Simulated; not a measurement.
The cell is Sr2SO as one 4-atom ordering (P4/mmm) on the rocksalt lattice; cell and atoms were relaxed with r2SCAN. Space group P4/mmm (No. 123), tetragonal; conventional cell a = 4.021 Å, c = 5.692 Å, 23.01 Å³ an atom. O is surrounded by 6 Sr at 2.84–2.85 Å; Sr is surrounded by 4 S at 2.84 Å and 2 O at 2.85 Å; S is surrounded by 6 Sr at 2.84–2.85 Å; Sr is surrounded by 4 O at 2.84 Å and 2 S at 2.85 Å.

The questions ask for values computed with a plane-wave code on this geometry. All values are calculated for a non-magnetic cell, which may be hypothetical.

Given (6×6×4 mesh): With r2SCAN the gap is 2.62 eV and direct, at Γ.

Task: Estimate the gap with HSE06 on 4×4×4.

Result: The HSE06 gap is direct at Γ: 3.41 eV. The gap differs by +0.79 eV from r2SCAN's.

Task: What does PBE0 give for the gap (4×4×4 mesh)?

Result: PBE0 gives a direct gap of 4.14 eV at Γ. The gap differs by +1.52 eV from r2SCAN's.

Task: What does G0W0@PBE with 274 empty bands, a screening cutoff of 120 eV and a 4×4×4 mesh give?

Result: 3.35 eV (the shift on the mesh added to PBE's least gap). Over the mesh points the PBE gap of 2.20 eV becomes a quasiparticle gap of 3.35 eV (direct at Γ), a change of +1.15 eV. Renormalisation factors Z lie between 0.70 and 0.82. G0W0 values are finite-basis, finite-mesh values.

The meshes of the hybrids are coarse, so their gaps aren't converged to the digits shown.

Run times: 7 timed runs behind this (inputs of 4 atoms) took 11 s to 7.1 min of wall time each (median 46 s), on 2 threads (processor not recorded). Among them: PBE band structure, 11 s; r2SCAN single point, 17 s; PBE relaxation, 34 s; r2SCAN relaxation, 46 s; PBE0 single point, 3.5 min; HSE06 single point, 3.6 min. The times give a sense of scale, and aren't a controlled comparison. The program was a development build.
